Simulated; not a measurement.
Method: DFT PBE, scalar-relativistic, plane waves, PAW. Settings: cutoff 420 eV, Γ-centred meshes spaced at most about 0.3 Å⁻¹, and about 0.25 Å⁻¹ or finer for metals (2π included), Gaussian smearing. No spin polarisation in the final relaxations.

All energies are static (0 K, no zero-point motion).

Two forms of HgS were relaxed alike.

A.

```cif
data_structure
_symmetry_space_group_name_H-M 'I-4'
_symmetry_Int_Tables_number 82
_cell_length_a 8.6594
_cell_length_b 8.6594
_cell_length_c 6.9245
_cell_angle_alpha 90.000
_cell_angle_beta 90.000
_cell_angle_gamma 90.000
_cell_volume 519.23
loop_
_atom_site_label
_atom_site_type_symbol
_atom_site_symmetry_multiplicity
_atom_site_Wyckoff_symbol
_atom_site_fract_x
_atom_site_fract_y
_atom_site_fract_z
_atom_site_occupancy
Hg1 Hg 8 g 0.90003 0.22915 0.22968 1
S1 S 8 g 0.15019 0.83664 0.78077 1
```

B.

```cif
data_structure
_symmetry_space_group_name_H-M 'I-43m'
_symmetry_Int_Tables_number 217
_cell_length_a 8.1537
_cell_length_b 8.1537
_cell_length_c 8.1537
_cell_angle_alpha 90.000
_cell_angle_beta 90.000
_cell_angle_gamma 90.000
_cell_volume 542.09
loop_
_atom_site_label
_atom_site_type_symbol
_atom_site_symmetry_multiplicity
_atom_site_Wyckoff_symbol
_atom_site_fract_x
_atom_site_fract_y
_atom_site_fract_z
_atom_site_occupancy
Hg1 Hg 8 c 0.17026 0.17026 0.17026 1
S1 S 8 c 0.34271 0.34271 0.34271 1
```

Question: Which would you expect to be lower, and how large is the difference?

Answer: A is lower, by 50 meV/atom. A has space group I-4 (No. 82), 32.5 Å³/atom and a gap of 1.40 eV on its mesh; B has space group I-43m (No. 217), 33.9 Å³/atom and no gap. Counting S atoms around Hg (those within 1.25 times the shortest such distance or 1.15 times the sum of covalent radii; a plus sign parts nearer from farther groups), A has Hg 2 and B has Hg 1+3. In A, Hg is surrounded by 2 S at 2.38 Å; S has 2 Hg at 2.38 Å. In B, around Hg lie 1 S at 2.44 Å and 3 S at 2.67 Å; around S lie 1 Hg at 2.44 Å and 3 Hg at 2.67 Å. Both come from invented guesses. The part of the Crystallography Open Database at hand lists HgS in space groups No. 152, 154, 166, 216; no cell shown has one of them.

No dispersion correction is applied, so the spacing and binding between layers, chains or molecules are poorly described (I-4), and this can change margins and order among such cells. Spin–orbit coupling, which can matter for Hg, is left out. Kohn–Sham gaps at this level usually fall short of measured ones. The missing spin–orbit coupling can work the other way here. Cells relaxed within their symmetry can be saddle points. The I-4 cell of HgS came from shaking the I-43m one.

Of two of the runs behind this (PBE cell relaxation; inputs of 8 atoms), the shorter needed 2.1 min of wall time and the longer 3.1 min, on one thread of Arm Neoverse V1. Launch command: `dft run input.yaml --threads 1 --pin off --max-ram 2560MiB --backend cpu --events-out ev --progress --plain --runs-dir out`. The hosts were shared, so the times are rough. The program was a development build.
